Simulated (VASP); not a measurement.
The system is Cu3N.

```
N Cu
1.0
     3.82000    0.00000    0.00000
     0.00000    3.82000    0.00000
     0.00000    0.00000    3.82000
N Cu
1 3
Direct
  0.00000 0.00000 0.00000
  0.50000 0.00000 0.00000
  0.00000 0.50000 0.00000
  0.00000 0.00000 0.50000
```

The cell was built by a generator and needn't be a form met in nature.

```yaml
Program: VASP 6.6.1
Task: relaxation of cell and atoms
Functional: PBEsol
Potentials_or_basis: VASP PAW PBE potentials, release 64 (N, Cu)
Cutoff: 600 eV
k_mesh: 10 × 10 × 10
Occupations: gaussian, width 0.15 eV
Spin: no spin polarisation
```

At the start: pressure -4.7 GPa; volume 13.94 Å³/atom.

**Question.** Where does the relaxation end?

**Answer.** Over 3 steps the energy falls by 8.3 meV/atom and the volume is 13.39 Å³/atom (-3.9 %); space group Pm-3m (No. 221, to 0.05 Å).

Step by step:
| step | energy change (eV) | largest force (eV/Å) | pressure (GPa) | volume (Å³) |
| --- | --- | --- | --- | --- |
| 1 | 0.0000 | 0.0000 | -4.67 | 55.74 |
| 2 | -0.0241 | 0.0000 | 2.69 | 52.53 |
| 3 | -0.0330 | 0.0000 | 0.01 | 53.58 |

Final structure:
```
N Cu
1.0
     3.76993    0.00000    0.00000
     0.00000    3.76993    0.00000
     0.00000    0.00000    3.76993
N Cu
1 3
Direct
  0.00000 0.00000 0.00000
  0.50000 0.00000 0.00000
  0.00000 0.50000 0.00000
  0.00000 0.00000 0.50000
```

Caveat: the PAW data sets were made with another functional, which shifts forces and pressure a little; the run has no spin polarisation.

Timing: the PBEsol cell relaxation behind this (4 atoms in its input) took 2.4 min of wall time on one MPI rank of Intel Xeon Platinum 8488C (Sapphire Rapids). The command was `mpirun -np 1 vasp_std > vasp.out`. The host was shared with other jobs, which can slow a run.
